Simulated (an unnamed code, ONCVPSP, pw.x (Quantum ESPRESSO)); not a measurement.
# What a changed setting does to a pw.x run (fcc W)

Potential: optimised norm-conserving Vanderbilt (ONCV), ONCVPSP 4.0.1.1 (patched build), PBE; core [Kr] 4d10 4f14, reference 5s2 5p6 5d4 6s2; waves: 5s+6s: rc 2.12 bohr, ncon 4, nbas 7, qcut 7.4 1/bohr, 2 projectors; 5p: rc 1.70 bohr, ncon 4, nbas 9, qcut 10.4 1/bohr, 2 projectors, debl 2 Ha; 5d: rc 2.60 bohr, ncon 4, nbas 9, qcut 6 1/bohr, 2 projectors, debl 3.4 Ha; local part: polynomial inside 1.16 bohr (lpopt 5, dvloc0 4 Ha); core correction: none.

The reference run (k-mesh 14³, cutoffs 85/340 Ry, Fermi–Dirac 0.01 Ry, mixing_beta 0.4, conv_thr 1e-9, no spin) gives -2.95 GPa at 16.478 Å³/atom, where all-electron LAPW gives -0.06 GPa. This run, with its own iteration cap, changes degauss to 0, a wrong or extreme entry chosen on purpose.

```
&control
  calculation='scf', prefix='x', pseudo_dir='./', outdir='./tmp', tstress=.true., disk_io='none'
/
&system
  ibrav=0, nat=1, ntyp=1, ecutwfc=85, ecutrho=340, nbnd=15,
  occupations='smearing', smearing='fd', degauss=0
/
&electrons
  conv_thr=1e-09, mixing_beta=0.4, electron_maxstep=70
/
ATOMIC_SPECIES
W 1.0 W.UPF
CELL_PARAMETERS angstrom
  0.00000000 2.01972156 2.01972156
  2.01972156 0.00000000 2.01972156
  2.01972156 2.01972156 0.00000000
ATOMIC_POSITIONS crystal
W 0.0000 0.0000 0.0000
K_POINTS automatic
14 14 14 0 0 0
```

```bash
pw.x < W.scf.in > W.scf.out
```

Problem. How does the run end?

Solution. It stops with "set_occupations: smearing requires a value for gaussian broadening (degauss)".

```
Error in routine  set_occupations (1):
      smearing requires a value for gaussian broadening (degauss)
```

Time and hardware: one of the runs behind this, made with ONCVPSP, needed 6.6 s of wall time on one thread of Arm Neoverse N1. Launch command: `oncvpsp.x < W.dat > W.out`. The host was shared, so the time is rough. The version of Quantum ESPRESSO was 7.5.
